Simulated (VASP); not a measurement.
# Mo: self-consistent run

Mo, I4/mmm (no. 139), 1 atom in the cell. LDA; PAW potentials Mo_sv (LDA set).

What the run is for: stress.

## Input

INCAR:
```
GGA = CA ; ISMEAR = -1
SIGMA = 0.02 ; LWAVE = F
LCHARG = F ; ISIF = 2
PREC = Accurate ; LASPH = T
LREAL = F ; ALGO = Normal
EDIFF = 1E-8 ; NELM = 120
GGA_COMPAT = F ; ENCUT = 640
NBANDS = 25 ; ADDGRID = F
```

KPOINTS:
```
Automatic mesh
0
Gamma
  23 23 23
  0 0 0
```

POSCAR:
```
Mo
1.0
   -1.5838089719      1.5838089719      1.6075661065
    1.5838089719     -1.5838089719      1.6075661065
    1.5838089719      1.5838089719     -1.6075661065
Mo
1
Direct
    0.0000000000      0.0000000000      0.0000000000
```

Commands:
```
cat potpaw_LDA.64/Mo_sv/POTCAR > POTCAR
mpirun -np 1 vasp_std > vasp.out
```

## Result

- Pressure (GPa): -16.35
- Gap on the mesh (eV): 0.000
- Fermi level (eV): 11.951

VASP 6.6.1 took 193 s on 1 core (AMD EPYC 9R45 (Zen 5)), a shared host.
